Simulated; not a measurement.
## Property card for TaAl3N4

These are results of an electronic-structure code, DFT PBE, scalar-relativistic, plane waves, PAW, not measurements.

Plane waves to 420 eV, a k mesh through Γ of 12×12×12 on the computed 8-atom cell and Gaussian smearing (0.10 eV); no spin polarisation.

The structure is relaxed at this level of theory with its symmetry kept, and needn't be the ground state of this composition.

```
CELL_PARAMETERS angstrom
-2.10044 2.10044 4.21107
2.10044 -2.10044 4.21107
2.10044 2.10044 -4.21107
ATOMIC_POSITIONS crystal
Ta 0.00000 0.00000 0.00000
Al 0.50000 0.50000 0.00000
Al 0.25000 0.75000 0.50000
Al 0.75000 0.25000 0.50000
N 0.73372 0.73372 0.00000
N 0.26628 0.26628 0.00000
N 0.50000 0.00000 0.50000
N 0.00000 0.50000 0.50000
```

| Item | Value |
| --- | --- |
| Space group | I4/mmm (No. 139) |
| Volume per atom | 9.29 Å³ |
| Formation energy from the elements' standard states (uncorrected) | -0.841 eV/atom |
| Kohn–Sham band gap | none (metal) |
| Density of states at the Fermi level | 2.1 states/eV per cell |
| Orbital (Löwdin) character within 0.5 eV of the Fermi level | Ta 5d 72 %, N 2p 15 %, unprojected 5 % |
| Bader charge by site (e) | Ta (1 in the cell) 1.91, Al (1 in the cell) 2.48, Al (2 in the cell) 2.45, N (2 in the cell) -2.39, N (2 in the cell) -2.26 |

Spin-orbit coupling is left out, which matters for the bands of heavy elements.

Another cell of TaAl3N4 relaxed alike, in P-3m1, lies 133 meV/atom lower, so this cell isn't the stable form at this level.

The cell was found from a structure generator's guess, not taken from experiment. Löwdin shares on free-atom orbitals overweight diffuse shells.

Wall-clock times with 8 atoms in the input, where recorded: PBE cell relaxation (2 runs), 35 to 55 s each; PBE single point, 1.9 min. They ran on one thread of Intel Xeon 6975P-C (Granite Rapids). Launch command: `dft run input.yaml --threads 1 --pin off --max-ram 2560MiB --backend cpu --events-out ev --progress --plain --runs-dir out`. This isn't a like-for-like benchmark. The hosts were shared, so the times are rough. The program was a development build.
